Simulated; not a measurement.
## Structure optimisation: sodium, A15

Method: DFT, RPBE, plane waves (420 eV) with PAW, scalar-relativistic. (PAW data from PBE, frozen cores regenerated.)

k-point mesh 4×4×4, Fermi-Dirac smearing 0.1 eV, no spin polarisation. Cell and atoms relax.

Starting structure:

```yaml
crystal:
  lattice:
    - [6.70677, 0.00000, 0.00000]
    - [0.00000, 6.70677, 0.00000]
    - [0.00000, 0.00000, 6.70677]
  atoms:
    - { symbol: Na, position: [0.00000, 0.00000, 0.00000] }
    - { symbol: Na, position: [0.50000, 0.50000, 0.50000] }
    - { symbol: Na, position: [0.25000, 0.00000, 0.50000] }
    - { symbol: Na, position: [0.75000, 0.00000, 0.50000] }
    - { symbol: Na, position: [0.50000, 0.25000, 0.00000] }
    - { symbol: Na, position: [0.50000, 0.75000, 0.00000] }
    - { symbol: Na, position: [0.00000, 0.50000, 0.25000] }
    - { symbol: Na, position: [0.00000, 0.50000, 0.75000] }
```

What cell does the relaxation end in?

Pm-3n with a = 6.822 Å; 39.69 Å³ per atom against 37.71 at the start (5.3 %).

How much energy does the relaxation gain?

2.5 meV per atom.

Path of the relaxation (the plane waves are chosen anew near the end, which can shift the energy a little):

| step | E − E(final) (meV/atom) | V (Å³/atom) | P (GPa) | max force (eV/Å) |
| --- | --- | --- | --- | --- |
| 0 | 2.50 | 37.709 | 0.40 | 0.000 |
| 1 | 1.50 | 38.165 | 0.31 | 0.000 |
| 2 | 0.02 | 39.694 | 0.02 | 0.000 |
| 3 | 0.00 | 39.694 | 0.02 | 0.000 |

Run time: the RPBE relaxation behind this (8 atoms in its input) took 6 s of wall time on 4 threads of Arm Neoverse V1, with a peak memory of 0.63 GiB. Command: `dft run input.yaml --threads 4 --pin off --max-ram 8192MiB --backend cpu --events-out ev --progress --plain --runs-dir out`. The host was shared with other jobs. The program was a development build.
